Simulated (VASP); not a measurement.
# ZnO: electron localisation function

ZnO, P6_3mc (no. 186), 4 atoms in the cell. R2SCAN, electron localisation function; PAW potentials Zn, O (PBE set).

## Input

INCAR:
```
SYSTEM = ZnO
  PREC = Accurate
  ENCUT = 700
  EDIFF = 1E-6
  ISMEAR = 0
  SIGMA = 0.02
  LASPH = .TRUE.
  LREAL = .FALSE.
  ALGO = Normal
  NELM = 120
  LWAVE = .FALSE.
  LCHARG = .FALSE.
  NBANDS = 26
  METAGGA = R2SCAN
  LMIXTAU = .TRUE.
  LELF = .TRUE.
  NPAR = 1
```

KPOINTS:
```
Automatic mesh
0
Gamma
  14 14 8
  0 0 0
```

POSCAR:
```
ZnO
1.0
    3.2493080000      0.0000000000      0.0000000000
   -1.6246540000      2.8139832727      0.0000000000
    0.0000000000      0.0000000000      5.2057090000
Zn O
2 2
Direct
    0.6666666667      0.3333333333      0.0000000000
    0.3333333333      0.6666666667      0.5000000000
    0.3333333333      0.6666666667      0.8790100000
    0.6666666667      0.3333333333      0.3790100000
```

Commands:
```
cat potpaw_PBE.64/Zn/POTCAR potpaw_PBE.64/O/POTCAR > POTCAR
mpirun -np 4 vasp_std > vasp.out
```

## Result

- Largest ELF outside the core and semicore shells: 0.840
- Largest ELF farther than 0.7 Å from a nucleus: 0.809

ELF midway between the nearest atoms of each pair of elements:

| Atoms | Distance (Å) | ELF |
|---|---|---|
| Zn-O | 1.973 | 0.274 |

ELF along the shortest bond, outside the cores:

| Distance from the first atom (Å) | ELF |
|---|---|
| 0.59 | 0.069 |
| 0.69 | 0.119 |
| 0.79 | 0.163 |
| 0.89 | 0.201 |
| 0.99 | 0.274 |
| 1.09 | 0.454 |
| 1.18 | 0.685 |
| 1.28 | 0.801 |
| 1.38 | 0.834 |

VASP 6.6.1 took 111 s on 4 cores (Intel Xeon 6975P-C (Granite Rapids)), a shared host.
